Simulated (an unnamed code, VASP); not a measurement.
One calculation of N2, two programs

```
N
1.0
    11.00000    0.00000    0.00000
     0.00000   11.50000    0.00000
     0.00000    0.00000   12.00000
N
2
Direct
  0.50000 0.50000 0.45408
  0.50000 0.50000 0.54842
```

Alike in both runs: task single point; functional PBE; k mesh 1 × 1 × 1; no spin polarisation.

|  | VASP | unnamed code |
| --- | --- | --- |
| version | VASP 6.6.1 | unnamed code |
| potentials or method | VASP PAW PBE potentials, release 64 (N) | scalar-relativistic, plane waves, PAW |
| plane-wave cutoff (eV) | 520 | 600 |
| occupations | gaussian, width 0.01 eV | fixed |
| valence electrons in the cell | 10 | 10 |

```tsv
	VASP	unnamed code	unnamed code less VASP
rms of the force components (eV/Å)	1.523	2.187	+0.6639
```

Atom by atom the forces differ by 0.664 eV/Å (rms over components).

Caveats: the standard files for N, O and F lose accuracy on very short bonds. PBE gaps usually lie below the measured ones, often by a third to a half.

Cost of the runs:

- unnamed code: 3.5 s of wall time on 4 threads of an AMD EPYC 7R43 (Zen 3), started by `dft run input.yaml --threads 4 --pin off --max-ram 10240MiB --backend cpu --events-out ev --progress --plain --runs-dir out`.

Each time is that of a single run on a shared host, so it is rough. A time includes anything else that the run computed. The unnamed code was a development build. These times show the scale of the cost.
